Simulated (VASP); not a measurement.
# BAs (strained zincblende): one PBE single-point calculation in two programs

```cif
data_structure
_symmetry_space_group_name_H-M 'P 1'
_symmetry_Int_Tables_number 1
_cell_length_a 3.4426
_cell_length_b 3.4426
_cell_length_c 3.4426
_cell_angle_alpha 58.850
_cell_angle_beta 58.850
_cell_angle_gamma 58.850
_cell_volume 28.09
loop_
_atom_site_label
_atom_site_type_symbol
_atom_site_fract_x
_atom_site_fract_y
_atom_site_fract_z
_atom_site_occupancy
B1 B 0.00055 0.00055 0.00055 1
As1 As 0.24945 0.24945 0.24945 1
```

Each program uses its own PAW datasets. VASP's cell holds 8 valence electrons and the unnamed code's 18. The unnamed code's stress includes a Pulay correction; VASP's doesn't.

Cutoffs: 520 eV in VASP, 420 eV in the unnamed code. k meshes: 10×10×10 and 10×10×10.

|  | VASP | unnamed code |
| --- | --- | --- |
| gap between bands v and c | 1.13 eV | 1.14 eV |
| least direct gap | 2.81 eV | 2.81 eV |
| pressure | -0.7 GPa | -1.2 GPa |
| largest force | 0.03 eV/Å | 0.02 eV/Å |

Band v is the last that the valence electrons fill when counted band by band, and c is the next. Levels in eV from the top of v, the unnamed code:

```csv
point,v−1,v,c,c+1
Γ,0.00,0.00,2.81,3.33
X,-4.12,-3.88,1.25,1.59
K,-5.77,-3.53,1.85,5.66
L,-1.90,-1.85,2.34,4.55
W,-5.35,-5.06,5.15,5.70
```

VASP:

```
point    v−1      v     c   c+1
    Γ   0.00   0.00  2.81  3.33
    X  -4.13  -3.88  1.24  1.58
    K  -5.78  -3.54  1.84  5.65
    L  -1.90  -1.85  2.34  4.54
    W  -5.36  -5.07  5.13  5.70
```

Forces (eV/Å), VASP:

| atom | Fx | Fy | Fz |
| --- | --- | --- | --- |
| B | 0.017 | 0.017 | 0.017 |
| As | -0.017 | -0.017 | -0.017 |

unnamed code:

```tsv
atom	Fx	Fy	Fz
B	0.013	0.013	0.013
As	-0.013	-0.013	-0.013
```

Time and hardware: the PBE single point behind this (2 atoms in its input) took 45 s of wall time on one MPI rank of Intel Xeon Platinum 8488C. Command: `mpirun -np 1 vasp_std`. The host was shared with other jobs, which can slow a run.
